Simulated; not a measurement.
Ba3Zn2As4, a cell with a point defect

```xyz
9
Lattice="0.0531 0.0429 6.6825 6.8254 -3.4497 3.3731 6.8332 3.5684 -3.2643" Properties=species:S:1:pos:R:3 pbc="T T T"
Ba    8.8829   -2.1463    6.7114
Ba    5.1639   -2.4877    3.5181
Ba    9.0151    2.3018    3.4205
As    8.0782   -1.0076    3.4331
As    5.4963    1.2786    3.3604
As    8.1974    1.5251   -0.2149
As    5.5772   -1.1990    6.9757
Zn    6.9679    0.1204    1.9227
Zn    6.8379    0.2804    4.9282
```

The numbers come from plane-wave PAW DFT: PBE, no spin polarisation, 420 eV, 4×3×3 (shifted by 0.5, 0, 0.5 steps) k points, fermi-dirac occupations (width 0.1 eV). Nothing was relaxed.

(1) What do density and ELF say about some of the short contacts?

(2) Which atom feels the largest force, and which way?

(3) Is it stable against the elements?

(4) What happens at the Fermi level?

Origin: a cell with a point defect, so it need not be a known compound. Caveats: many states at the Fermi level without spin polarisation, so a magnetic state may lie lower; the k mesh is coarse if the cell is a metal; atoms or cell far from equilibrium.

## Answers

(1) As–Zn at 2.19 Å: least valence density 0.64 e/Å³ and ELF 0.46 there. Ba–As at 3.23 Å: least valence density 0.17 e/Å³ and ELF 0.19 there. Ba–Zn at 3.33 Å: least valence density 0.10 e/Å³ and ELF 0.08 there. These are pseudo-fields; inside the PAW spheres they differ from the all-electron ones.

(2) The largest is on As4: 4.06 eV/Å, components (2.81, -2.77, 0.95). It makes 150° with the line to a nearest neighbour, Zn8 at 2.19 Å, pointing away from it.

(3) -0.48 eV an atom against the elements' usual phases (free molecules for gases, crystals otherwise, with no correction for O₂ or N₂), so it is bound against them; other compounds may still compete. Relaxing would lower it.

(4) It is a metal on this mesh, though the bands barely overlap, with about 9.1 states/eV a cell as the mean within 0.25 eV of the Fermi level, mostly As p (87 %).

Timing: the run behind this (9 atoms in its input) needed 2.4 min of wall time on 2 threads of Arm Neoverse N1. Command: `dft run input.yaml --threads 2 --pin off --max-ram 2560MiB --backend cpu --events-out ev --progress --plain --runs-dir out`. The host was shared, so the time is rough. The program was a development build.
